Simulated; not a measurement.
# Screening candidate structures of Gd3O5

All numbers below come from an electronic-structure code, DFT PBE, scalar-relativistic, plane waves, PAW. Each cell gets a short relaxation within its symmetry: 420 eV, a coarse mesh through Γ, smearing of 0.2 eV, at most 16 steps to 0.08 eV/Å and 0.8 GPa. Magnetic atoms start with parallel moments. Energies are free energies per atom, good to about 0.1 eV/atom between metallic cells, end volumes are rough, and groups of ends are read at 0.1 Å.

The candidates are structure types from databases with the species swapped, cells proposed by chemical analogy and random cells on Wyckoff sites, with guessed sizes. Not shown: 3 further candidates, unfinished, in doubt or set aside.

```csv
#,made from,sites,V start (Å³/atom)
1,Ti3Al5 cell (P4/mmm),"Gd 1b, 1c, 1d; O 4i, 1a",16.7
2,random sites (P6/mmm),"Gd 3f; O 4h, 1b",15.2
3,proposed by analogy (P4/mmm),"Gd 1a, 1c, 4i; O 2g, 8r",15.2
4,random sites (P6/mmm),"Gd 3f; O 3g, 1b, 1a",16.5
5,Yb3Ge5 cell (P-62m),"Gd 3g; O 2c, 3f",17.2
6,random sites (P6/mmm),"Gd 3f; O 2e, 3g",15.8
7,Ti3Al5 cell (Pmmm),"Gd 2r, 1h; O 1c, 1a, 1f, 2s",16.7
8,random sites (Pm-3m),"Gd 3d; O 3c, 1b, 1a",16.8
9,random sites (P6/mmm),"Gd 3g; O 2c, 2e, 1b",19.0
10,Fe5Co3 cell (Im-3m),"Gd 6b; O 2a, 8c",15.5
11,random sites (P6/mmm),"Gd 2d, 1b; O 4h, 1a",18.5
12,random sites (P6mm),"Gd 2b, 1a; O 3c, 1a, 1a",16.1
13,random sites (P4/mmm),"Gd 2e, 1d; O 2h, 2f, 1a",18.0
14,random sites (P6/mmm),"Gd 2e, 1a; O 3g, 2e",19.6
15,Ti3Pd5 cell (P4/mmm),"Gd 2h, 1b; O 2g, 1a, 2h",16.6
16,Zn5Pd3 cell (P4/mmm),"Gd 2h, 1d; O 2g, 2g, 1c",15.2
17,random sites (I4/mmm),"Gd 4c, 2b; O 8f, 2a",19.5
18,random sites (P4/mmm),"Gd 1b, 2e; O 2g, 2h, 1c",16.0
19,proposed by analogy (P4/mmm),"Gd 1a, 2h; O 4i, 1b",15.2
20,proposed by analogy (P-3m1),"Gd 2d, 1a; O 2c, 2d, 1b",15.2
21,Yb3Si5 cell (P-62m),"Gd 3f; O 2d, 3g",19.1
```

Question: Which candidates end lowest after the short relaxation, and how do the others rank?

Answer: The lowest end has space group P-3m1 (No. 164) and 15.2 Å³/atom; only candidate 20 reaches it. The lowest start before relaxing, candidate 20, is that one. 1 other end lies within 0.1 eV/atom of it, so the top isn't resolved yet.

| # | E start (eV/atom) | E end (eV/atom) | end group | V end (Å³/atom) | finished | same end as |
| --- | --- | --- | --- | --- | --- | --- |
| 20 | 0.11 | 0.00 | P-3m1 | 15.2 | yes | - |
| 3 | 0.52 | 0.09 | P4/mmm | 18.3 | yes | - |
| 19 | 0.37 | 0.11 | P4/mmm | 15.4 | yes | - |
| 7 | 1.78 | 0.22 | Pmmm | 13.3 | yes | - |
| 15 | 1.37 | 0.26 | P4/mmm | 13.6 | yes | - |
| 16 | 1.65 | 0.30 | P4/mmm | 17.9 | stopped early | - |
| 5 | 1.52 | 0.38 | P-62m | 13.0 | yes | - |
| 21 | 1.89 | 0.38 | P-62m | 13.0 | yes | 5 |
| 1 | 2.05 | 0.67 | P4/mmm | 13.4 | yes | - |
| 8 | 0.94 | 0.77 | Pm-3m | 14.0 | yes | - |
| 12 | 3.31 | 0.81 | P6mm | 21.0 | stopped early | - |
| 17 | 1.74 | 0.91 | Im-3m | 12.4 | yes | - |
| 10 | 1.14 | 0.91 | Im-3m | 12.4 | yes | 17 |
| 14 | 2.11 | 1.19 | P6/mmm | 21.9 | yes | - |
| 2 | 4.02 | 1.29 | P6/mmm | 23.1 | yes | - |
| 6 | 2.32 | 1.62 | P6/mmm | 26.6 | yes | - |
| 4 | 3.32 | 1.89 | P6/mmm | 21.3 | stopped early | - |
| 11 | 3.03 | 2.19 | P6/mmm | 26.4 | yes | - |
| 9 | 3.65 | 2.56 | P6/mmm | 17.2 | yes | - |
| 13 | 3.76 | 2.66 | P4/mmm | 29.9 | stopped early | - |
| 18 | 3.27 | 2.92 | P4/mmm | 20.7 | yes | - |

Energies count from the lowest end; groups are read at 0.1 Å. Cells stopped early, at the step cap or the time limit, are upper bounds. Ends are matched loosely, so a merged end can be a slightly distorted copy, and ends listed apart can be strained forms of one structure.

The 4f shell of Gd is treated without a Hubbard U, which places its levels poorly. Other magnetic orders may lie lower. The runs shown took about 89 CPU minutes on Intel(R) Xeon(R) Platinum 8259CL CPU @ 2.50GHz (Skylake/Cascade Lake), a shared host. Some types were kept out of the candidates beforehand, so the set may lack a known form.
